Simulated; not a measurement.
**Forms of PbS: one energy to predict**

All numbers below come from DFT PBE, scalar-relativistic, plane waves, PAW. All cells share a 420 eV cutoff and Γ-centred k meshes spaced at most about 0.3 Å⁻¹ (about 0.25 or finer for metals, 2π included). No spin polarisation.

Temperature and zero-point effects are left out. Rows are sorted by volume; energies count from the lowest form computed. Coordination counts S atoms around Pb (those within 1.25 times the shortest such distance or 1.15 times the sum of covalent radii; a plus sign parts nearer from farther groups; the shortest distance is added where it is long for a bond). The table shows 5 of 10 forms computed.

```tsv
row	form	source	atoms	coordination	V (Å³/atom)	gap on mesh (eV)	ΔE (meV/atom)
1	rock salt type, Fm-3m	COD	2	Pb 6 from 3.0 Å	27.1	0.49	0
2	I4_1md	invented	4	Pb 6 from 3.0 Å	27.2	0.75	130
3	tungsten carbide type, P-6m2	invented, matches a Materials Project cell	2	Pb 6 from 3.0 Å	27.4	0	?
4	P6_3/mmc	invented	4	Pb 5	33.0	1.45	75
5	C2/m	Materials Project	4	Pb 1+4	50.3	2.07	59
```

The cell of row 3:

```
CELL_PARAMETERS angstrom
4.08794 0.00000 0.00000
-2.04397 3.54026 0.00000
0.00000 0.00000 3.78946
ATOMIC_POSITIONS crystal
Pb 0.00000 0.00000 0.50000
S 0.66667 0.33333 0.00000
```

**Question.** Estimate the missing energy, and say where the row ranks.

**Answer.** 123 meV/atom, which puts it above row 4 and below row 2. Counting S atoms around Pb, row 3 and the lowest form (row 1) both have Pb 6 from 3.0 Å.

The lowest form is a structure that the Crystallography Open Database (COD) lists.

The k mesh leaves some 4 meV/atom of noise in the energy of each metallic cell. Weakly bound directions are ill-defined at this level, which has no dispersion term (C2/m), and this can change margins and order among such cells. Spin–orbit coupling, which can matter for Pb, is left out. Kohn–Sham gaps at this level usually fall short of measured ones. The missing spin–orbit coupling can work the other way here. The zero gap of P-6m2 may come from the functional, which often closes small gaps. Cells relaxed within their symmetry can be saddle points. Some candidate types were left out of the draw beforehand, so a known form may be missing.
